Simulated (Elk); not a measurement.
**A metal with nuclear charge 82.35 (Pb–Bi)**

Fractional nuclear charges stand for the mean of neighbouring elements (the virtual-crystal approximation); no such atom exists.

Elk 11.2.3 (with local patches), all-electron APW+lo, PBE, scalar-relativistic bands, R·Kmax = 7.5, lmax = 8, energies extrapolated to zero smearing, Fermi–Dirac smearing of 0.082 eV, spheres of 2.60 bohr, meshes bcc 13×13×13, fcc 13×13×13, hcp 12×12×7; all structures at 33.54 Å³/atom, hcp at c/a = 1.62. For eight real non-magnetic metals such differences agreed with a second LAPW code within 2 meV/atom on the same meshes, but the meshes themselves leave up to 10 meV/atom. N(EF) comes from the interpolated density of states. The volume was set, not relaxed.

(1) Which structure is lowest at this volume?

Results:

(1) hcp, 5 meV/atom below fcc, too close to call on these meshes:

| structure | E − E(bcc, no spin) (meV/atom) | N(EF), interpolated DOS (states/eV/atom) |
| --- | --- | --- |
| bcc | 0.0 | 0.67 |
| fcc | -17.4 | 0.58 |
| hcp | -22.5 | 0.61 |

Run times: 3 timed runs behind this took 15 to 28 s of wall time each, on one thread of Intel Xeon Platinum 8488C (Sapphire Rapids). Launch command: `OMP_NUM_THREADS=1 elk`. The hosts were shared, so the times are rough.
